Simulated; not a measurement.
## Two states of NiPtF₆

```
CELL_PARAMETERS angstrom
5.32538 0.00000 0.00000
-0.12759 5.21155 0.00000
0.00000 0.00000 15.27956
ATOMIC_POSITIONS crystal
Ni 0.63029 0.34206 0.07049
F 0.84960 0.00227 0.04357
F 0.11361 0.96517 0.19584
F 0.95539 0.53841 0.10644
F 0.44474 0.63078 0.10103
F 0.62695 0.19710 0.19969
F 0.33360 0.12940 0.04069
Pt 0.13956 0.83229 0.06891
```

Single point with PBE, with U_eff = 5.83 eV on Ni d (all-electron-ortho-atomic projectors). Cutoff 420 eV, PAW datasets, 4×4×1 (shifted by 0.5, 0, 0 steps) k mesh, fermi-dirac filling (width 0.1 eV).

State A: Ni1 up, F6 up (collinear spin). State B: no moments (no spin polarisation).

**Question.** Compare the two self-consistent states.

**Answer.** State A is lower by 272.8 meV an atom at zero smearing; in free energy at this smearing B lies +268.3 meV an atom from A.

```tsv
state	free energy (meV/atom)	largest moment in a small sphere (μB)	net moment (μB/cell)	gap on mesh (eV)	pressure (GPa)	largest force (eV/Å)
A	0.0	1.66	1.94	0.08 (under the smearing)	0.9	4.53
B	268.3	0.00	0.00	0.27	0.4	4.63
```

Origin: a slab in vacuum, so it need not be a known compound. Caveats: the exchange-correlation potential is rough where the density is thin; another magnetic order, which this cell may not hold, can open a gap; the k mesh is coarse if the cell is a metal; atoms or cell far from equilibrium; stress is the mean over slab and vacuum; the gap is not wide against the smearing.

Timing: of two timed runs behind this (inputs of 8 atoms), the shorter needed 2.1 min of wall time and the longer 2.7 min, on one thread (processor not recorded). The program was a development build.
